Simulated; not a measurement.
**Zr started on a Zn site and Zr started on a Zn site, 5.63 Å apart on the ideal sites in zincblende ZnSe, 64 atoms, charge 0**

Level of theory: DFT, PBEsol, PAW, plane waves.

Command:

```sh
dft run in.yaml --threads 8 --pin off --max-ram 118750MiB --runs-dir r --events-out ev --progress --plain --backend cuda --devices 0, --max-vram 170GiB
```

The input less its lattice and atoms (starting moments on atoms near the defect: 2 μB in all):

```yaml
crystal:
  symmetry: { detect: false }
kpoints:
  mp_grid: { grid: [1, 1, 1], shift: [0.25, 0.25, 0.25] }
hamiltonian:
  xc: pbesol
magnetization:
  spin_polarized: true
scf:
  occupations: { method: fermi_dirac, width: 0.01 }
relax:
  f_tol: 0.03
  max_steps: 80
  escape_saddle: false
  adjacent_minimum: "off"
output:
  forces: true
  eigenvalues: true
  populations: true
```

Start:

```xyz
64
Lattice="11.2667 0.0000 0.0000 0.0000 11.2667 0.0000 0.0000 0.0000 11.2667" Properties=species:S:1:pos:R:3 pbc="T T T"
Zn   11.2543    0.0234    0.0128
Zn    0.0134    0.0335    5.6544
Zn    0.0140    5.6222   11.2537
Zn    5.6597   11.2650   11.2666
Zn    5.6043    0.0208    5.6436
Zn    5.6647    5.6095   11.2591
Zn    2.8080    2.7934    0.0070
Zn    2.8335    2.8037    5.6013
Zn    2.8229    8.4527   11.2201
Zn    2.8348    8.4440    5.6553
Zn    8.4545    2.7858    0.0034
Zn    8.4160    2.8484    5.6729
Zn    8.4388    8.4585   11.2640
Zn    8.4576    8.4092    5.6217
Zn    2.8115    0.0179    2.8195
Zn    2.8222   11.2527    8.4622
Zn    2.7871    5.6218    2.8026
Zn    2.8154    5.6395    8.4701
Zn    8.4500    0.0034    2.7715
Zn    8.4640   11.2648    8.4240
Zn    8.4708    5.6322    2.8048
Zn    8.4468    5.6359    8.4653
Zn    0.0019    2.8612    2.8331
Zn    0.0112    2.7987    8.4405
Zn    0.0203    8.4837    2.8312
Zn    0.0081    8.4431    8.4573
Zn    5.6561    2.7896    2.8150
Zn    5.6126    2.8133    8.4504
Zn    5.5976    8.4603    2.8050
Zn    5.6466    8.4597    8.4382
Zr    0.0007    5.6711    5.5985
Zr    5.6448    5.6197    5.6102
Se    1.4143    1.3775    1.4159
Se    1.4168    1.4079    7.0558
Se    1.4177    7.0635    1.3920
Se    1.4280    7.0370    7.0315
Se    7.0487    1.4207    1.4006
Se    7.0330    1.4069    7.0366
Se    7.0665    7.0342    1.4224
Se    7.0167    7.0384    7.0097
Se    4.2077    4.2421    1.4215
Se    4.1901    4.2401    7.0398
Se    4.2198    9.8519    1.4120
Se    4.2355    9.8530    7.0170
Se    9.8612    4.2027    1.4332
Se    9.8309    4.2275    7.0242
Se    9.8053    9.8534    1.3980
Se    9.8631    9.8592    7.0523
Se    4.2030    1.4184    4.2100
Se    4.2343    1.4318    9.8377
Se    4.2320    7.0675    4.2195
Se    4.2337    7.0663    9.8505
Se    9.8678    1.4327    4.1872
Se    9.8385    1.4179    9.8608
Se    9.8547    7.0369    4.2306
Se    9.8456    7.0294    9.9009
Se    1.3917    4.2106    4.2307
Se    1.3905    4.2325    9.8282
Se    1.3882    9.8513    4.2055
Se    1.4357    9.8677    9.8743
Se    7.0635    4.2119    4.2170
Se    7.0234    4.2174    9.8799
Se    7.0532    9.8521    4.2328
Se    7.0593    9.8778    9.8579
```

Steps:

| step | energy less the first (eV) | largest force component (eV/Å) |
| --- | --- | --- |
| start | 0.000 | 1.511 |
| 1 | -1.323 | 0.183 |
| 2 | -1.369 | 0.076 |
| 3 | -1.377 | 0.022 |

A structure on the way, about -1.32 eV from the start:

```
Zn Zr Se
1.0
    11.26675    0.00000    0.00000
     0.00000   11.26675    0.00000
     0.00000    0.00000   11.26675
Zn Zr Se
30 2 32
Cartesian
  11.2559 0.0208 0.0101
  0.0023 0.0218 5.6432
  0.0070 5.6335 11.2583
  5.6477 11.2606 11.2628
  5.6230 0.0098 5.6378
  5.6563 5.6125 11.2632
  2.8170 2.7925 0.0080
  2.8286 2.7302 5.6120
  2.8202 8.4624 11.2420
  2.8349 8.5274 5.6436
  8.4559 2.7879 11.2633
  8.4267 2.7548 5.6514
  8.4445 8.4665 0.0005
  8.4494 8.5140 5.6079
  2.8112 0.0107 2.8014
  2.8119 11.2608 8.4779
  2.7955 5.6220 2.7232
  2.8248 5.6255 8.5474
  8.4607 0.0004 2.7837
  8.4614 11.2633 8.4428
  8.4535 5.6351 2.7161
  8.4606 5.6233 8.5351
  11.2516 2.7945 2.7861
  0.0155 2.7716 8.4812
  0.0243 8.5242 2.7858
  11.2616 8.4995 8.4989
  5.6396 2.7563 2.7637
  5.6185 2.7711 8.4934
  5.6097 8.5090 2.7697
  5.6310 8.5018 8.4886
  0.0003 5.6465 5.6357
  5.6326 5.6313 5.6175
  1.4169 1.3870 1.3923
  1.4005 1.3831 7.0633
  1.3922 7.0731 1.3775
  1.5152 7.1473 7.1490
  7.0559 1.3896 1.3823
  7.0207 1.3845 7.0610
  7.0236 7.0646 1.3880
  7.1293 7.1400 7.1329
  4.2312 4.2158 1.3855
  4.1237 4.1337 7.1281
  4.2141 9.8818 1.3823
  4.2356 9.8923 7.0559
  9.8765 4.2027 1.3817
  9.7656 4.1276 7.1201
  9.8365 9.8717 1.3819
  9.8684 9.8767 7.0577
  4.2324 1.3821 4.1994
  4.2194 1.3933 9.8732
  4.1333 7.1426 4.1179
  4.2473 7.0673 9.8823
  9.8667 1.3912 4.2062
  9.8466 1.3989 9.8659
  9.7722 7.1369 4.1173
  9.8640 7.0611 9.8919
  1.4822 4.1217 4.1284
  1.3872 4.2090 9.8788
  1.3926 9.8856 4.2112
  1.4199 9.8805 9.8877
  7.1343 4.1167 4.1143
  7.0218 4.2018 9.8842
  7.0286 9.8957 4.2037
  7.0594 9.8791 9.8669
```

End:

```xyz
64
Lattice="11.2667 0.0000 0.0000 0.0000 11.2667 0.0000 0.0000 0.0000 11.2667" Properties=species:S:1:pos:R:3 pbc="T T T"
Zn   11.2598    0.0086    0.0028
Zn   11.2667    0.0089    5.6291
Zn    0.0028    5.6348   11.2646
Zn    5.6313    0.0008   11.2649
Zn    5.6373    0.0026    5.6309
Zn    5.6409    5.6300    0.0000
Zn    2.8168    2.8135    0.0042
Zn    2.8129    2.7370    5.6209
Zn    2.8171    8.4511   11.2632
Zn    2.8284    8.5293    5.6235
Zn    8.4508    2.8126   11.2611
Zn    8.4362    2.7411    5.6267
Zn    8.4480    8.4536    0.0031
Zn    8.4561    8.5272    5.6112
Zn    2.8125    0.0040    2.8106
Zn    2.8138    0.0026    8.4552
Zn    2.8030    5.6260    2.7288
Zn    2.8288    5.6198    8.5328
Zn    8.4512    0.0004    2.8130
Zn    8.4538    0.0014    8.4455
Zn    8.4416    5.6317    2.7259
Zn    8.4630    5.6214    8.5290
Zn   11.2608    2.7811    2.7778
Zn   11.2647    2.7832    8.4790
Zn   11.2661    8.4928    2.7826
Zn   11.2640    8.5011    8.4923
Zn    5.6378    2.7744    2.7696
Zn    5.6200    2.7822    8.4824
Zn    5.6158    8.4902    2.7806
Zn    5.6357    8.4956    8.4919
Zr    0.0148    5.6525    5.6442
Zr    5.6484    5.6475    5.6388
Se    1.4140    1.3927    1.3894
Se    1.3908    1.3901    7.0512
Se    1.3857    7.0580    1.3846
Se    1.5186    7.1496    7.1515
Se    7.0550    1.3865    1.3822
Se    7.0189    1.3906    7.0554
Se    7.0153    7.0611    1.3877
Se    7.1532    7.1463    7.1437
Se    4.2437    4.2143    1.3836
Se    4.1380    4.1378    7.1122
Se    4.2099    9.8797    1.3834
Se    4.2424    9.8805    7.0542
Se    9.8731    4.2154    1.3783
Se    9.7732    4.1369    7.1141
Se    9.8495    9.8770    1.3880
Se    9.8734    9.8773    7.0444
Se    4.2448    1.3857    4.2084
Se    4.2128    1.3900    9.8760
Se    4.1310    7.1167    4.1309
Se    4.2448    7.0536    9.8760
Se    9.8702    1.3889    4.2131
Se    9.8501    1.3900    9.8680
Se    9.7716    7.1191    4.1262
Se    9.8740    7.0568    9.8760
Se    1.4851    4.1394    4.1359
Se    1.3887    4.2114    9.8774
Se    1.3900    9.8814    4.2146
Se    1.4155    9.8811    9.8784
Se    7.1218    4.1394    4.1288
Se    7.0207    4.2118    9.8724
Se    7.0165    9.8778    4.2081
Se    7.0550    9.8804    9.8746
```

The run converged.

Time: 8.7 s of wall time on one NVIDIA GB200 with 8 processor threads, on a host shared with other runs; peak host memory 2.6 GiB.

Problem. How much energy did the relaxation gain, and which atom moved most?

Solution. 1.38 eV in 3 steps, from a start with small random displacements; atom 40 (Se) moved 0.22 Å, the median atom 0.05 Å (drift of the whole cell removed).

The moment started at 2 μB and ended at 0.0 μB; no other spin state is shown. The program warned that the state may not be the lowest. The one k point has no symmetry partners, which can distort the end along one axis.
